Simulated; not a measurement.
# RbNbF₆: settings compared

The input file (plane waves):

```yaml
crystal:
  lattice:
    - [3.84829, 2.221813, 2.662071]
    - [-3.84829, 2.221813, 2.662071]
    - [0.0, -4.443625, 2.662071]
  atoms:
    - { symbol: Rb, position: [0.0, 0.0, 0.0] }
    - { symbol: F, position: [0.208, 0.5809, 0.3068] }
    - { symbol: F, position: [0.3068, 0.208, 0.5809] }
    - { symbol: F, position: [0.5809, 0.3068, 0.208] }
    - { symbol: F, position: [0.792, 0.4191, 0.6932] }
    - { symbol: F, position: [0.6932, 0.792, 0.4191] }
    - { symbol: F, position: [0.4191, 0.6932, 0.792] }
    - { symbol: Nb, position: [0.5, 0.5, 0.5] }
  symmetry: { tolerance: 0.0003 }
kpoints:
  mp_grid: { grid: [4, 4, 4], shift: [0, 0, 0] }
magnetization:
  spin_polarized: false
scf:
  occupations: { method: fermi_dirac }
hamiltonian:
  pseudopotentials: { kind: paw }
  xc: pbe
basis:
  ecutwfc: 420
output:
  forces: true
  stress: true
  eigenvalues: true
  write_density: true
  write_potential: true
  elf: true
  volumetric_format: npy
```

Run with:

```bash
dft run input.yaml --threads 1 --pin off --max-ram 2560MiB --backend cpu --events-out ev --progress --plain --runs-dir out
```

Origin of the cell: a known structure type with other elements, at an estimated volume, so it need not be a known compound.

The smearing width isn't typed, so it takes its default of 0.1 eV.

Output of this run (shortened):

```
Warning: crystal.lattice misses the space group found at crystal.symmetry.tolerance 3.0e-4 in a digit that the deck types, which is why this is a warning: making the lattice exact moves one o […]
Pseudopotentials: kind: paw
Pseudopotential: Rb, paw, valence charge 9, recommended cutoff 420 eV (normal), Rb.paw
Pseudopotential: F, paw, valence charge 7, recommended cutoff 420 eV (normal), F.paw
Pseudopotential: Nb, paw, valence charge 13, recommended cutoff 420 eV (normal), Nb.paw
Functional definition: PBE
  exchange = pbe_x(kappa = kappa, mu = beta*pi^2/3)
  correlation = pbe_c(beta = beta)
Crystal: 8 atoms, lattice volume = 136.567 Å³
Basis set: ecut = 420 eV, 2697 PW (Γ), exchange–correlation on 72×72×72 points (8 copies of the dense FFT grid, shifted against one another)
Bands: 40, of which v1, the nominal top of the filled ones, is band 32 counted from 1 (31 counted from 0)
Symmetry: 6 space group operations
[… 8 lines left out …]
Initial density: superposition of atomic densities (neutral atoms: chi_scale 0, normalization atom), corrected by the library's trained network
Functional: x = pbe(κ = 0.804, μ = 0.219515), c = pbe(β = 0.066725)
SCF iter   1: F=—  HF=-12677.941612 eV  Δρ=1.34e-3  dr2=1.29e-3
SCF iter   2: F=—  HF=-12677.943148 eV  Δρ=4.37e-4  dr2=7.40e-5  defer=2
SCF iter   3: F=—  HF=-12677.943366 eV  Δρ=1.94e-4  dr2=2.10e-5  defer=2
SCF iter   4: F=—  HF=-12677.943431 eV  Δρ=3.43e-5  dr2=1.31e-6  defer=2
SCF iter   5: F=—  HF=-12677.943431 eV  Δρ=1.54e-5  dr2=2.86e-7  defer=2
SCF iter   6: F=-12677.943431 eV  HF=-12677.943431 eV  Δρ=3.00e-6  dr2=1.28e-8
SCF 1 converged in 6 iterations: F = -12677.943431 eV  dr2 = 1.28e-8
SCF converged after 6 iterations
Free energy (F): -12677.943431 eV
Harris-Foulkes:  -12677.943431 eV  (|F-HF|=4.37e-9)
Internal energy: -12677.943431 eV  (E = F + TS)
E sigma→0 (E₀):  -12677.943431 eV
Fermi energy:    3.429577 eV
--- Per-component energies (eV) ---
  E_band       = -634.048406
  E_kinetic    = 1835.637600
  E_local      = -6606.450265  (includes V_loc(G=0)·N_el)
  E_nonlocal   = 726.944006
  E_hartree    = 2458.040955
  E_xc         = -787.345358
  E_vxc        = -966.408615  (∫ρ·V_xc dr)
  E_paw        = -6893.593743  (= ΣΔE_a)
  E_vpaw       = -539.868280  (= ΣTr[D̂ρ^β])
  E_aug_tail   = 0.012503  (compensation charges beyond the density's cutoff)
  E_ewald      = -3411.189130
  E_smearing   = -0.000000  (= −TS)
  Σ components = -12677.943431   (vs F -12677.943431, Δ=0.00e0)
--- Forces (eV/Å), atoms counted from 1 ---
  atom   1  Rb     0.000000     0.000000    -0.000000
  atom   2  F     -2.276426     0.652354    -1.699880
  atom   3  F      0.573258    -2.297620    -1.699880
  atom   4  F      1.703168     1.645265    -1.699880
  atom   5  F      2.276426    -0.652354     1.699880
  atom   6  F     -0.573258     2.297620     1.699880
  atom   7  F     -1.703168    -1.645265     1.699880
  atom   8  Nb     0.000000     0.000000     0.000000
  max |Σ_I F_I| component: 2.22e-16 eV/Å
--- Stress (GPa, compression-positive) ---
       12.714066      -0.000000       0.000000
        0.000000      12.714066       0.000000
       -0.000000       0.000000      13.135345
  P = ⅓ Tr σ = 12.8545 GPa (128.545 kbar)
```

The same input was run again with these changes:

1. `scf.mixing.preconditioner` default → kerker; `basis.ecutrho_ratio` default → 9
2. `kpoints.mp_grid.grid` [4, 4, 4] → [3, 3, 3]; `hamiltonian.hubbard` default → { sites: [{ species: Nb, l: d, u_eff: 2.0 }], double_counting: amf }
3. `kpoints.mp_grid.grid` [4, 4, 4] → [5, 5, 5]
4. `basis.xc_grid` default → 2; `magnetization` { spin_polarized: false } → { spin_polarized: true } (starts: random); typed moments: Rb1 1, F2 -4, F3 -1, F4 -1, F5 -0.5, F6 -4, F7 4, Nb8 -4

```tsv
run	end	SCF iterations	P (GPa)	max force component (eV/Å)	moment (μB)	ΔE(σ→0) (meV/atom)
base	converged	6	12.85	2.298	–	0
1	converged	7	12.85	2.298	–	-0.01
2	converged	9	12.86	2.298	–	–
3	converged	6	12.85	2.298	–	-0.05
4	converged	11	12.85	2.298	0.00	0.00
```

Energies are compared only where functional, datasets, charge and starting cell are the same.

Run 4: a starting moment was lost; typed moments were cut to what the open shells hold.

Time of the base run: 3.5 s of wall time on 1 CPU thread(s) of a shared host, from the program's own first density.
